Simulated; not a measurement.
# A trial form of In3GaAs4

These are results of DFT PBE, scalar-relativistic, plane waves, PAW, not measurements. Cutoff 420 eV, Gaussian smearing, Γ-centred meshes. Cell and atoms relax first on a coarse mesh, the cell is then made exact in the group found at 0.06 to 0.08 Å, and last on a converged mesh; the steps can't lower the symmetry of their start. No spin polarisation.

The guess for In3GaAs4 was proposed by analogy with related compounds (P-43m, No. 215). Its size is a guess.

```
In Ga As
1.0
     5.96000    0.00000    0.00000
     0.00000    5.96000    0.00000
     0.00000    0.00000    5.96000
In Ga As
3 1 4
Direct
  0.50000 0.00000 0.50000
  0.00000 0.50000 0.50000
  0.50000 0.50000 0.00000
  0.00000 0.00000 0.00000
  0.76100 0.76100 0.23900
  0.76100 0.23900 0.76100
  0.23900 0.76100 0.76100
  0.23900 0.23900 0.23900
```

Formation energies are uncorrected and refer to the elements' standard structures at the same level.

Task: What does it relax into?

Result: The symmetry stays P-43m (No. 215). The volume per atom grows by 6.0 %, from 26.5 to 28.1 Å³. The shortest distance goes from 2.47 Å (Ga–As) to 2.52 Å (Ga–As). Conventional cell: a = 6.077 Å. Around In lie 4 As at 2.67 Å; around Ga lie 4 As at 2.52 Å; around As lie 1 Ga at 2.52 Å and 3 In at 2.67 Å.

```
In Ga As
1.0
     6.07716    0.00000    0.00000
     0.00000    6.07716    0.00000
     0.00000    0.00000    6.07716
In Ga As
3 1 4
Direct
  0.50000 0.00000 0.50000
  0.00000 0.50000 0.50000
  0.50000 0.50000 0.00000
  0.00000 0.00000 0.00000
  0.76012 0.76012 0.23988
  0.76012 0.23988 0.76012
  0.23988 0.76012 0.76012
  0.23988 0.23988 0.23988
```

Task: How does it come out in energy, and is it a metal?

Result: The energy over the elements is −0.26 eV/atom. The gap on the 6×6×6 mesh of the 8-atom cell is 0 eV (the bands meet within 0.015 eV).

It lies below the elements, which doesn't yet make it stable against other compounds or structures.

The last run used Gaussian smearing of 0.10 eV. The zero gap may come from the functional, which often closes small gaps. The reference form of As is held partly by dispersion forces, which this level lacks. A later test with randomly moved atoms came back to the same energy, though modes that don't fit the test's cell weren't probed.

Of two of the runs behind this (PBE cell relaxation; inputs of 8 atoms), the shorter needed 32 s of wall time and the longer 2.5 min, on one thread of Arm Neoverse V1. Launch command: `dft run input.yaml --threads 1 --pin off --max-ram 2560MiB --backend cpu --events-out ev --progress --plain --runs-dir out`. The hosts were shared, so the times are rough. The program was a development build.
